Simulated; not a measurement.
Suppose MnC2N2 takes space group P-43m (No. 215), with Mn on 1a and 1b; C on 4e; N on 4e. Recipe of this trial structure of MnC2N2: two interpenetrating cyanide-bridged diamond nets.

Method: DFT PBE, scalar-relativistic, plane waves, PAW. Cutoff 420 eV, Γ-centred mesh, Gaussian smearing, collinear spin.

Formation energies are uncorrected and refer to the elements' standard structures at the same level (N₂ as a molecule).

**Question.** Give the relaxed lattice parameters and positions.

**Answer.**

Space group P-43m (No. 215). a = 6.037 Å, b = 6.037 Å, c = 6.037 Å, α = 90.00°, β = 90.00°, γ = 90.00°
```tsv
atom	site	symmetry	x	y	z
Mn	1a	-43m	0.0000	0.0000	0.0000
Mn	1b	-43m	0.5000	0.5000	0.5000
C	4e	.3m	0.1962	0.1962	0.1962
N	4e	.3m	0.3083	0.3083	0.3083
```

Around Mn on its first site lie 4 C at 2.05 Å; around Mn on its second site lie 4 N at 2.00 Å; C is surrounded by 1 N at 1.17 Å and 1 Mn at 2.05 Å; around N lie 1 C at 1.17 Å and 1 Mn at 2.00 Å. Another local minimum with the same sites may exist.

**Question.** Where does its energy lie, and is it a metal?

**Answer.** The energy over the elements is +0.294 eV/atom and the gap on the 6×6×6 mesh of the 10-atom cell is 2.09 eV. The net moment per atom is 0.00 μB and the moment by site is Mn -3.5, 3.7 μB. The separate elements lie lower, so it is unstable against them.

The last run used collinear spin and Gaussian smearing of 0.02 eV. Kohn–Sham gaps at this level usually fall short of measured ones. The reference form of C is held partly by dispersion forces, which this level lacks. The magnetic state reached may not be the lowest. A later test with randomly moved atoms came back to the same energy, though modes that don't fit the test's cell weren't probed. Site moments count only spheres around the atoms; the net moment includes the space between them.

Wall times with 10 atoms in the input, where recorded: PBE single point, 55 s; PBE cell relaxation (2 runs), 3.1 to 11 min each. They ran on one thread of Intel Xeon at 2.5 GHz (Skylake/Cascade Lake). Launch command: `dft run input.yaml --threads 1 --pin off --max-ram 2560MiB --backend cpu --events-out ev --progress --plain --runs-dir out`. This isn't a like-for-like benchmark. The hosts were shared, and the program was a development build.
